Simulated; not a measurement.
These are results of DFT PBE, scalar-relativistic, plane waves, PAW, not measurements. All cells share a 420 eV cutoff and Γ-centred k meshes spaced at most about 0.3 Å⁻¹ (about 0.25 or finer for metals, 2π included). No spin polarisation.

All energies are static (0 K, no zero-point motion).

Question: Order these relaxed structures of Nb2Br by energy, lowest first, with the energy over the lowest of them.
A.

```cif
data_structure
_symmetry_space_group_name_H-M 'I4_1/amd:1'
_symmetry_Int_Tables_number 141
_cell_length_a 5.2349
_cell_length_b 5.2349
_cell_length_c 8.6961
_cell_angle_alpha 90.000
_cell_angle_beta 90.000
_cell_angle_gamma 90.000
_cell_volume 238.31
loop_
_atom_site_label
_atom_site_type_symbol
_atom_site_symmetry_multiplicity
_atom_site_Wyckoff_symbol
_atom_site_fract_x
_atom_site_fract_y
_atom_site_fract_z
_atom_site_occupancy
Nb1 Nb 8 e 0.00000 0.50000 0.09465 1
Br1 Br 4 b 0.50000 0.00000 0.25000 1
```

B.

```cif
data_structure
_symmetry_space_group_name_H-M 'R-3m:H'
_symmetry_Int_Tables_number 166
_cell_length_a 3.3065
_cell_length_b 3.3065
_cell_length_c 19.2717
_cell_angle_alpha 90.000
_cell_angle_beta 90.000
_cell_angle_gamma 120.000
_cell_volume 182.47
loop_
_atom_site_label
_atom_site_type_symbol
_atom_site_symmetry_multiplicity
_atom_site_Wyckoff_symbol
_atom_site_fract_x
_atom_site_fract_y
_atom_site_fract_z
_atom_site_occupancy
Nb1 Nb 6 c 0.00000 0.00000 0.78420 1
Br1 Br 3 a 0.00000 0.00000 0.00000 1
```

Answer: B (0 meV/atom), A (280 meV/atom). Forms: B R-3m; A I4_1/amd. Counting Br atoms around Nb (those within 1.25 times the shortest such distance or 1.15 times the sum of covalent radii; a plus sign parts nearer from farther groups): B has Nb 3; A has Nb 2+1. Both come from invented guesses. The lowest form computed isn't among them: it has space group R3m (No. 160), 20.3 Å³/atom and lies 17 meV/atom below the best shown. Even the lowest of the cells shown lies +0.13 eV/atom against the elements.

In R-3m an odd number of electrons in the primitive cell allows no gap without spin; a larger cell or a magnetic state could open one. A magnetic state wasn't ruled out in cells without spin, among them R-3m. Cells relaxed within their symmetry can be saddle points. Some structure types and database cells were kept out of the candidates from the start, so a known form may be missing.
